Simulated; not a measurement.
YbSe: frozen-core PAW against all-electron methods

```yaml
crystal:
  lattice:
    - [0.00000, 2.92673, 2.92673]
    - [2.92673, 0.00000, 2.92673]
    - [2.92673, 2.92673, 0.00000]
  atoms:
    - { symbol: Yb, position: [0.00000, 0.00000, 0.00000] }
    - { symbol: Se, position: [0.50000, 0.50000, 0.50000] }
```

Atoms are numbered in the order listed.

The structure comes from a relaxation in the same program, started in the rocksalt type, and has space group Fm-3m. Whether it is a known phase or the ground state wasn't checked.

Semilocal functionals without a Hubbard term describe localised f shells poorly; where the shell is localised, the real material differs.

Spin–orbit coupling is left out, though it moves levels of the heavy atoms by tenths of an eV or more.

Methods: DFT, PBE, PAW with the program's default frozen-core files, scalar-relativistic; DFT, PBE, all-electron PAW with datasets made for the crystal, scalar-relativistic; DFT, PBE, all-electron LAPW, scalar-relativistic.

For PAW: a Γ-centred 13×13×13 k mesh, Fermi–Dirac smearing of 0.08 eV, cutoff 420 eV, no spin polarisation. The crystal-made all-electron datasets (AE datasets) take a cutoff of 340 eV at this cell. LAPW targets a basis error of 0.25 meV/atom. The runs share mesh, smearing and spin set-up. Plane-wave (PAW) pressures include the program's estimate of the Pulay term.

Stress and pressure are positive in compression.

Levels count from the Fermi level.

| quantity | PAW | AE datasets | LAPW |
| --- | --- | --- | --- |
| pressure (GPa) | 0.04 | 0.05 | 0.05 |
| highest filled level at X (eV) | -0.301 | -0.301 | -0.301 |
| lowest empty level at X (eV) | 2.112 | 2.115 | 2.115 |
| highest filled level at K (eV) | -0.377 | -0.377 | -0.377 |
| lowest empty level at K (eV) | 0.954 | 0.956 | 0.956 |

Run times: 3 timed runs behind this (inputs of 2 atoms) took 25 to 79 s of wall time each, on one thread of Intel Xeon Platinum 8259CL (Skylake/Cascade Lake). Launch command: `dft run input.yaml --threads 1 --pin off --max-ram 2048MiB --backend cpu --events-out ev --progress --plain --runs-dir out`. The hosts were shared with other jobs. The program was a development build.
